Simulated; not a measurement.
Method: DFT PBE, scalar-relativistic, plane waves, PAW. All cells share a 420 eV cutoff and Γ-centred k meshes spaced at most about 0.3 Å⁻¹ (2π included). No spin polarisation.

All energies are static (0 K, no zero-point motion).

Two forms of Hg2TeF2 were relaxed alike.

1.

```
Hg Te F
1.0
     5.23482    0.00000    0.00000
     0.00000    5.23482    0.00000
     0.00000    0.00000    9.92039
Hg Te F
4 2 4
Direct
  0.00000 0.00000 0.21022
  0.50000 0.50000 0.71022
  0.50000 0.50000 0.28978
  0.00000 0.00000 0.78978
  0.00000 0.00000 0.50000
  0.50000 0.50000 0.00000
  0.78967 0.21033 0.00000
  0.21033 0.78967 0.00000
  0.28967 0.28967 0.50000
  0.71033 0.71033 0.50000
```

2.

```
Hg Te F
1.0
     2.43380    1.40516    6.37344
    -2.43380    1.40516    6.37344
     0.00000   -2.81031    6.37344
Hg Te F
2 1 2
Direct
  0.23220 0.23220 0.23220
  0.77132 0.77132 0.77132
  0.91024 0.91024 0.91024
  0.10812 0.10812 0.10812
  0.66382 0.66382 0.66382
```

Question: Which form is favoured at zero pressure, and by what margin per atom?

Answer: Cell 2 is lower, by 95 meV/atom. Cell 1 has space group P4_2/mnm (No. 136), 27.2 Å³/atom and a gap of 0.77 eV on its mesh; cell 2 has space group R3m (No. 160), 26.2 Å³/atom and a gap of 0.17 eV. The shortest distance is 2.14 Å (Te–F) in cell 1 and 2.06 Å (Hg–F) in cell 2. In cell 1, around Hg lie 2 F at 2.60 Å and 1 Te at 2.87 Å; Te is surrounded by 2 F at 2.14 Å and 2 Hg at 2.87 Å; around F lie 1 Te at 2.14 Å and 2 Hg at 2.60 Å. In cell 2, Hg on its first site is surrounded by 1 F at 2.37 Å and 3 Te at 2.82 Å; around Te lie 1 Hg at 2.66 Å, 3 Hg at 2.82 Å and 3 F at 3.26 Å; around F on its first site lie 1 Hg at 2.37 Å and 3 Hg at 2.81 Å; 2 more sites not described. Both come from invented guesses.

No dispersion correction is applied, so the spacing and binding between layers, chains or molecules are poorly described (R3m), and this can change margins and order among such cells. Spin–orbit coupling, which can matter for Hg and Te, is left out. Kohn–Sham gaps at this level usually fall short of measured ones. The missing spin–orbit coupling can work the other way here. Cells relaxed within their symmetry can be saddle points.
